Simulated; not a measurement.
## Two states of PdF2

```
Pd F
1.0
     5.10256    0.00000    0.00000
     0.00000    5.10256    0.00000
     0.00000    0.00000    3.35418
Pd F
2 4
Cartesian
  0.0000 0.0000 0.0000
  2.5513 2.5513 1.6771
  1.5512 1.5512 0.0000
  3.5514 3.5514 0.0000
  4.1025 1.0001 1.6771
  1.0001 4.1025 1.6771
```

Single point with r2SCAN. Cutoff 500 eV, PAW datasets, 5×5×7 Γ-centred k mesh, fermi-dirac filling (width 0.076 eV).

State A: Pd1 up, Pd2 up (collinear spin). State B: Pd1 up, Pd2 down (collinear spin).

Compare the two self-consistent states.

State B is lower by 40.0 meV an atom at zero smearing.

```tsv
state	free energy (meV/atom)	largest moment in a small sphere (μB)	net moment (μB/cell)	gap on mesh (eV)	pressure (GPa)	largest force (eV/Å)
A	40.0	1.46	4.00	0.39	-2.1	0.04
B	0.0	1.36	0.00	1.46	-3.2	0.07
```

Origin: a known structure type with other elements, at an estimated volume, so it need not be a known compound. Caveats: an odd or shifted mesh can miss the band edges, so this level's true gap may be smaller.

Run times: of two timed runs behind this (inputs of 6 atoms), the shorter took 44 s of wall time and the longer 59 s, on one thread (processor not recorded). Launch command: `dft run input.yaml --threads 1 --pin off --max-ram 2560MiB --backend cpu --events-out ev --progress --plain --runs-dir out`. The program was a development build.
